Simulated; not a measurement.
Level of theory: DFT PBE, scalar-relativistic, plane waves, PAW. All cells share a 420 eV cutoff and Γ-centred k meshes spaced about 0.3 Å⁻¹ or finer (0.25 for metals, 2π included). No spin polarisation.

Relaxed structures of Ca2Si3N3, with energies over the first row. Coordination counts N atoms around Ca and Si (those within 1.25 times the shortest such distance or 1.15 times the sum of covalent radii; a plus sign parts nearer from farther groups; the shortest distance is added where it is long for a bond; a slash parts the counts of unlike sites).

```csv
#,form,sites,V (Å³/atom),coordination,ΔE (meV/atom)
1,Fmm2,"Ca 8c; Si 8d, 4a; N 8d, 4a",16.7,"Ca 5, Si 2/2+6 from 3.0 Å",0
2,Amm2,"Ca 4c; Si 4c, 2a; N 4c, 2a",26.5,"Ca 3, Si 2",160
```

A further structure, relaxed alike:

```
Ca Si N
1.0
     3.50962    2.02628    2.81493
    -3.50962    2.02628    2.81493
     0.00000   -4.05256    2.81493
Ca Si N
2 3 3
Cartesian
  0.0000 0.0000 6.9235
  0.0000 0.0000 1.5213
  -0.6783 -1.1748 4.2224
  1.3565 0.0000 4.2224
  -0.6783 1.1748 4.2224
  2.4308 0.1576 2.8149
  -1.3519 2.0263 2.8149
  -1.0789 -2.1839 2.8149
```

Question: Place it among the others.

Answer: It is the lowest, 115 meV/atom below row 1, with space group R32 (No. 155) and 15.0 Å³/atom. The shortest distance is 1.78 Å (Si–N) in this cell and 1.68 Å (Si–N) in row 1. This cell and row 1 both hold Si–Si units of three or more atoms. Around Ca lie 6 N at 2.64–2.76 Å, 6 Si at 2.96–3.02 Å and 1 Ca at 3.04 Å; Si is surrounded by 2 N at 1.78 Å, 2 Si at 2.35 Å and 4 Ca at 2.96–3.02 Å; N has 2 Si at 1.78 Å and 4 Ca at 2.64–2.76 Å.

Weakly bound directions are ill-defined at this level, which has no dispersion term (Amm2), and this can change margins and order among such cells. In R32, Fmm2, Amm2 an odd number of electrons in the primitive cell allows no gap without spin; a larger cell or a magnetic state could open one. Trial moments fell under 0.15 μB along the way in R32, Fmm2 and Amm2; another start might hold them. With atoms moved at random, the further cell came back. Row 1 and row 2 had no clear such test and can be saddle points. Some types were kept out of the candidates beforehand, so the set may lack a known form.

Wall times, where recorded: PBE single point (6 runs, 8 atoms), 16 to 95 s each on one thread; PBE cell relaxation (3 runs, 8 atoms), 87 s to 4.6 min each on one thread; PBE phonon run, 9.9 min on 3 threads. They ran on Arm Neoverse V1. Launch command of the longest: `dft run input.yaml --threads 3 --pin off --max-ram 7680MiB --backend cpu --events-out ev --progress --plain --runs-dir out`. The times give a sense of scale, and aren't a controlled comparison. The hosts were shared, so the times are rough. The program was a development build.
